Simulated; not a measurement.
zincblende-structured LuP, explained

Method: r²SCAN, scalar-relativistic; no spin polarisation; PAW, 500 eV, Γ-centred 6×6×6 mesh, 0.05 eV Gaussian smearing; PAW files: the program's generated set soft_2.

This is a trial structure: such lanthanide and actinide compounds mostly take the rock-salt structure.

The relaxed structure (symmetry read at 0.01 Å). It takes space group F-43m (No. 216, cubic). The conventional cell has a = 6.137 Å, b = 6.137 Å, c = 6.137 Å, α = 90.00°, β = 90.00°, γ = 90.00°. Around Lu (site symmetry -43m) lie 4 P at 2.66 Å. Around P (site symmetry -43m) lie 4 Lu at 2.66 Å. (Shells end 15 % past the nearest neighbour.)

Results at this level of theory:

| Quantity | Value |
| --- | --- |
| Volume | 28.90 Å³/atom |
| Band gap | 1.98 eV |
| Smallest direct gap | 1.98 eV |
| Bader charges | Lu 1.82; P -1.82 e |
| f electrons (orthogonalised atomic orbitals) | Lu 13.99 |
| Formation energy from the elements (0 K, uncorrected) | -1.25 eV/atom |
| Bulk modulus (Birch–Murnaghan) | 63 GPa |
| Pressure derivative B0′ | 3.7 |
| Shear modulus (Hill) | 11.8 GPa |
| Young's modulus | 33 GPa |
| Poisson's ratio | 0.41 |
| Elastically stable | yes |

Formal charges Lu³⁺, P³⁻ balance and leave closed shells on every ion, so a band insulator is expected, and the gap is 1.98 eV.

What kind of gap is it?

It is direct, 1.98 eV. Within 0.6 eV of the edges the projected states are 74 % P 3p at the top of the valence band and 92 % Lu 5d at the bottom of the conduction band. The valence edge mixes anion p with metal states, so the bond is partly covalent and the gap isn't a plain transfer from P to Lu.

How ionic is it?

Bader charges against formal ones: Lu +1.82 (+3), P −1.82 (−3). The cations give up 61 % of the formal charge; Bader charges stay under formal ones because the anions' density reaches into the cations' basins, the more so the higher the formal charge and the softer the anion.

How stiff is it, in energy terms?

B0·V0 = 63.4 GPa × 28.89 Å³ = 11.43 eV/atom sets the scale: near the minimum ΔE ≈ ½ B0 V0 x², with x = V/V0 − 1, and a pressure of 0.6 GPa squeezes the volume by about 1 %. At the ends of the curve: x = −4.0 % predicts 9.1 meV/atom and the run gives 9.7; x = +7.0 % predicts 28.0 meV/atom and the run gives 25.2. Compression costs more and expansion less than the parabola says, since the crystal stiffens as it shrinks; B0′ measures that.

Which Debye temperature follows from the elastic moduli?

K = 63 GPa and G = 11.8 GPa (Hill). With a density of 5.917 g/cm³ (mean mass 103.0 u, 28.90 Å³/atom), K = 63.4 and G = 11.79 GPa from the unrounded constants, v_l = √((K + 4G/3)/ρ) = 3660 m/s and v_t = √(G/ρ) = 1410 m/s. The mean [(1/v_l³ + 2/v_t³)/3]^(−1/3) is 1600 m/s, and θ_D = (ħ/k_B)(6π²/V)^(1/3) v_m ≈ 160 K, with V the volume an atom.

Kohn–Sham gaps of semilocal functionals lie under measured ones, often by a third or more. These numbers lack spin–orbit coupling.

Wall times with 2 atoms in the input, where recorded: r2SCAN single point (6 runs), 1.3 to 13 s each; r2SCAN elastic-constant run, 24 s. They ran on 2 threads of AMD EPYC 9R45 (Zen 5). Launch command: `dft run input.yaml --threads 2 --pin off --max-ram 2662MiB --backend cpu --events-out ev --progress --plain --runs-dir out`. The times give a sense of scale, and aren't a controlled comparison. The hosts were shared, and the program was a development build.
